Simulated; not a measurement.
MoPb2: before and after

All numbers below come from DFT PBE, scalar-relativistic, plane waves, PAW. Settings: cutoff 420 eV, Γ-centred meshes no coarser than 0.19 Å⁻¹ for metals and 0.3 Å⁻¹ for insulators (2π included), Gaussian smearing.

The start was the AlB2 type (P6/mmm, No. 191), relaxed within its symmetry. A cell of 6 atoms (2 times the primitive one) was then disturbed at random, relaxed without symmetry and relaxed once more on a fine mesh. For metals, differences of a few meV/atom aren't resolved. Spin–orbit coupling is left out.

Before:

```
Mo Pb
1.0
     5.33602    0.00000    0.00000
    -2.66801    4.62113    0.00000
     0.00000    0.00000    2.95688
Mo Pb
1 2
Direct
  0.00000 0.00000 0.00000
  0.33333 0.66667 0.50000
  0.66667 0.33333 0.50000
```

After:

Space group I4/mmm (No. 139). a = 3.686 Å, b = 3.686 Å, c = 10.007 Å, α = 90.00°, β = 90.00°, γ = 90.00°
| atom | site | symmetry | x | y | z |
| --- | --- | --- | --- | --- | --- |
| Mo | 2b | 4/mmm | 0.5000 | 0.5000 | 0.0000 |
| Pb | 4e | 4mm | 0.5000 | 0.5000 | 0.3472 |

Problem. Is this a distortion of the same structure or a reconstruction, and what lowers the energy?

Solution. A reconstruction, from P6/mmm (No. 191) to I4/mmm (No. 139). The Mo–Mo bonds of 2.96 Å break; each Mo has on average 10 Pb contacts in place of 12, shorter on average (3.42 → 3.11 Å); each Pb has on average 9 Pb contacts in place of 5, longer on average (3.03 → 3.42 Å). The result is the MoSi2 (C11b) structure.

Problem. What does it gain?

Solution. 364 meV/atom, with the volume going from 24.30 to 22.66 Å³/atom. Against the elements the energy goes from 1.03 to 0.66 eV/atom, so the compound stays hypothetical.

Cost: 4 runs of about 11 core-minutes in all, on Intel Xeon 6975P-C (Granite Rapids) (shared hosts).